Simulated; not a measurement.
input.yaml:

```yaml
crystal:
  lattice:
    - [5.1547579491, 0.0, 0.0]
    - [0.0, 5.1547579491, 0.0]
    - [0.0, 0.0, 3.610939102]
  atoms:
    - { symbol: Lu, position: [0.5, 0.0, 0.4058137367] }
    - { symbol: Lu, position: [0.0, 0.5, 0.5941862633] }
    - { symbol: As, position: [0.0, 0.0, 0.0] }
    - { symbol: As, position: [0.5, 0.5, 0.0] }
basis:
  ecutwfc: 420
  ecutrho_ratio: 4
kpoints:
  mp_grid: { grid: [8, 8, 10] }
hamiltonian:
  xc: pbe
scf:
  occupations: { method: gaussian, width: 0.05 }
output:
  forces: true
  stress: true
  eigenvalues: true
relax:
  f_tol: 0.01
  max_steps: 40
  cell: { stress_tol: 0.1, fix: [volume] }
```

Launched as:
```sh
dft run input.yaml --threads 2 --pin off --max-ram 2662MiB --backend cpu --events-out ev --progress --plain --runs-dir out
```

This is a trial structure: such lanthanide and actinide compounds mostly take the rock-salt structure.

Task: What will the run give?

Result: Energy lowered by 1.1 meV/atom, pressure -5.0 GPa, gap on the mesh zero (metallic) (PBE, scalar-relativistic).

Output, machine lines left out:

```
Pseudopotentials: kind: paw
Pseudopotential: Lu, paw, valence charge 25, recommended cutoff 420 eV (normal), Lu.paw
Pseudopotential: As, paw, valence charge 15, recommended cutoff 420 eV (normal), As.paw
Crystal: 4 atoms, lattice volume = 95.948 Å³
Basis set: ecut = 420 eV, 1885 PW (Γ), exchange–correlation on 72×72×50 points (8 copies of the dense FFT grid, shifted against one another)
Bands: 48, of which v1, the nominal top of the filled ones, is band 40 counted from 1 (39 counted from 0)
Symmetry: 16 space group operations
Space group: P4/nmm (ITA 129), of the structure as read, at distance tolerance 4.6e-5 Å
k-points: 90 of 640
Initial density: superposition of atomic densities (neutral atoms: chi_scale 0, normalization atom), corrected by the library's trained network
Initial wavefunctions: pseudopotential atomic-orbital guess
Functional: x = pbe(κ = 0.804, μ = 0.21951), c = pbe(β = 0.06672)
```

SCF trace (energy estimate counted from the last row; the run made several SCF loops, for ionic steps, more bands or searches for a lower state, numbered loop.iteration):
```tsv
iteration	ΔE (eV)	density residual (eV)
1.1	-4.8e-04	7.56e-3
1.2	4.5e-03	2.82e-3
1.3	4.4e-03	1.08e-3
1.4	4.5e-03	1.01e-4
1.5	4.5e-03	1.70e-5
1.6	4.4e-03	9.54e-7
1.7	4.4e-03	6.19e-8
2.1	2.2e-04	4.76e-3
2.2	1.4e-03	1.07e-3
2.3	1.7e-03	8.96e-5
2.4	1.6e-03	8.23e-6
2.5	1.6e-03	2.71e-6
2.6	1.6e-03	7.23e-7
…	…	…
4.3	0.000	1.22e-8
4.4	0.000	4.01e-9
4.5	0.000	1.02e-9
4.6	0.000	1.07e-10
```

```
SCF converged after 6 iterations
Free energy (F): -39180.680667 eV
E sigma→0 (E₀):  -39180.679703 eV
Entropy (-TS):   -0.001927 eV (-0.482 meV/atom)
Fermi energy:    13.278812 eV
--- Forces (eV/Å), atoms counted from 1 ---
  atom   1  Lu     0.00000000     0.00000000     0.00239403
  atom   2  Lu     0.00000000     0.00000000    -0.00239403
  atom   3  As     0.00000000     0.00000000     0.00000000
  atom   4  As     0.00000000     0.00000000     0.00000000
--- Stress (GPa, compression-positive) ---
       -5.009770       0.000000       0.000000
        0.000000      -5.009770       0.000000
        0.000000       0.000000      -4.972051
  P = ⅓ Tr σ = -4.9972 GPa (-49.972 kbar)
--- Relaxed structure (3 steps of the walk, 3 accepted, 1 SCFs on fresh bases) ---
  F+E_penalty+E_count = -39180.68066685 eV   max|allowed force component| = 2.394e-3 eV/Å   (the final SCF, on the basis selected at the relaxed cell)
  cell:  # Å, volume = 95.9482 Å³
    - [5.14947, 0.00000, 0.0]
    - [0.00000, 5.14947, 0.0]
    - [0.0, 0.0, 3.61836]
  atoms:
    - { symbol: Lu, position: [0.50000, 0.00000, 0.38648] }
    - { symbol: Lu, position: [0.00000, 0.50000, 0.61352] }
    - { symbol: As, position: [0.00000, 0.00000, 0.00000] }
    - { symbol: As, position: [0.50000, 0.50000, 0.00000] }
```

Run time: 63 s on 2 threads of Arm Neoverse V2, on a shared host, peak memory 0.59 GiB.

Absolute energies hang on the potentials; compare differences alone.

These numbers lack spin–orbit coupling.
